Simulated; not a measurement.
# TePd: single point with PBE

Crystal: TePd.

```xyz
2
Lattice="4.0348 0.0000 0.0000 -2.0174 3.4942 0.0000 0.0000 0.0000 3.9377" Properties=species:S:1:pos:R:3 pbc="T T T"
Pd    0.0271    0.0113   -0.0529
Te    1.9645    1.1512    1.9899
```

The cell comes from a database or a generator and needn't be the stable form of this composition.

The cell isn't the ideal one: atoms moved at random, drawn with an rms of 0.05 Å.

```json
{
 "Program": "unnamed code",
 "Task": "single point",
 "Functional": "PBE",
 "Potentials or basis": "all-electron LAPW, scalar-relativistic",
 "Cutoff": "224 eV (chosen from the basis error)",
 "Basis error allowed": "0.001 eV/atom",
 "k mesh": "8 × 8 × 7",
 "Occupations": "fermi-dirac, width 0.05 eV",
 "Spin": "no spin polarisation"
}
```

```yaml
Pressure: -11.0 GPa
Largest_force: 0.126 eV/Å
Band_gap_on_the_k_mesh: none (metal or under the smearing width)
Loewdin_charges: Pd +0.67; Te -0.46 e
```

Forces in eV/Å, atoms in the order of the input:
```
Pd   0.050  0.019 -0.114
Te  -0.050 -0.019  0.114
```

Stress tensor (GPa, compression positive):
```
 -9.52  -0.55  -0.14
 -0.55  -9.24  -0.05
 -0.14  -0.05 -14.21
```

Levels at points of the mesh, in eV from the Fermi level:
```tsv
k point	band 19	band 20	band 21	band 22	band 23	band 24
(0.00, 0.00, 0.00)	-1.84	-1.04	0.66	0.84	1.63	6.14
(0.00, -0.50, 0.00)	-1.85	-1.33	-0.94	1.14	3.19	5.89
(-0.50, 0.00, 0.00)	-1.80	-1.38	-1.01	1.31	3.27	5.86
(-0.50, -0.50, 0.00)	-1.86	-1.32	-0.93	1.08	3.17	5.90
```

Run time: 3.1 min on 1 thread of Intel(R) Xeon(R) Processor @ 2.50GHz (Skylake/Cascade Lake), on a shared host, peak memory 0.69 GiB.

Caveat: the atomic charges don't sum to the cell's charge. The run has no spin-orbit coupling, so splittings on Te are missing.
